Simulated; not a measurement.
Strain and the gap of MgCdTe2 (ordering on zincblende)

MgCdTe2, ordered on the zincblende lattice (R3m) with 4 atoms a cell, relaxed with r2SCAN. The symmetry is R3m (No. 160, trigonal); a = 4.609 Å, c = 22.510 Å in the conventional setting, 34.51 Å³ an atom. Around Mg lie 4 Te at 2.80 Å; around Cd lie 4 Te at 2.84 Å; around Te lie 3 Mg at 2.80 Å and 1 Cd at 2.84 Å; around Te lie 1 Mg at 2.80 Å and 3 Cd at 2.84 Å.

The axes x, y and z are those of this cell:
```xyz
4
Lattice="2.3047 1.3306 7.5032 -2.3047 1.3306 7.5032 0.0000 -2.6612 7.5032" Properties=species:S:1:pos:R:3 pbc="T T T"
Mg    2.3047    1.3306    7.5218
Cd    0.0000    0.0000   11.2428
Te    0.0000    0.0000    8.4032
Te    0.0000    0.0000   19.7270
```

Unstrained: With PBE the gap is 1.314 eV and direct, at Γ. r2SCAN gives a direct gap of 1.837 eV at Γ. HSE06 gives a direct gap of 2.169 eV at Γ. Meshes: PBE 6×6×6, r2SCAN 6×6×6, HSE06 4×4×4. Strains are changes of length per length, and xy shears are angles. After each strain the atoms were relaxed again with r2SCAN in this cell and within any symmetry left, so distortions that break it or need a larger cell weren't tested; points keep the names that they have in the unstrained zone. Spin-unpolarised throughout. Whether this structure exists isn't addressed.

Changes of the least gap in eV (an overlap counts as a negative gap):

| strain | volume change (%) | space group | PBE | r2SCAN | HSE06 | energy rise, r2SCAN (meV/atom) |
| --- | --- | --- | --- | --- | --- | --- |
| xy shear, engineering strain (angle) -4.88 % | -0.1 | P1 | -0.129 | -0.137 | – | 4.0 |

Xy shear, engineering strain (angle) -4.88 %. r2SCAN: the gap goes from 1.837 to 1.700 eV (-0.137 eV); with r2SCAN the top three valence levels at Γ, grouped 2+1 from the top over 88 meV, become 1+1+1 over 247 meV. Stress change with r2SCAN, compression positive: xx -0.04, yy +0.03, zz -0.01, xy +0.77, xz -0.25 GPa.

Spin-orbit coupling is left out, which matters wherever the heavy atoms make up the band edges.

The splittings at Γ are without spin-orbit coupling, which is tenths of an eV in such compounds, regroups them and changes the shifts of the gap.

Wall times with 4 atoms in the input: PBE single point, 19 s on 4 threads; PBE band structure, 20 s on 2 threads; r2SCAN single point (2 runs), 20 to 34 s each on 2 to 4 threads; PBE relaxation, 41 s on 2 threads; r2SCAN relaxation, 76 s on 2 threads; HSE06 single point, 3.4 min on 2 threads. They ran on Arm Neoverse V1 (where recorded). Launch command of the longest: `dft run input.yaml --threads 2 --pin off --max-ram 2211MiB --backend cpu --events-out ev --progress --plain --runs-dir out`. Each time covers all that its run computed. Some hosts were shared, and the program was a development build.
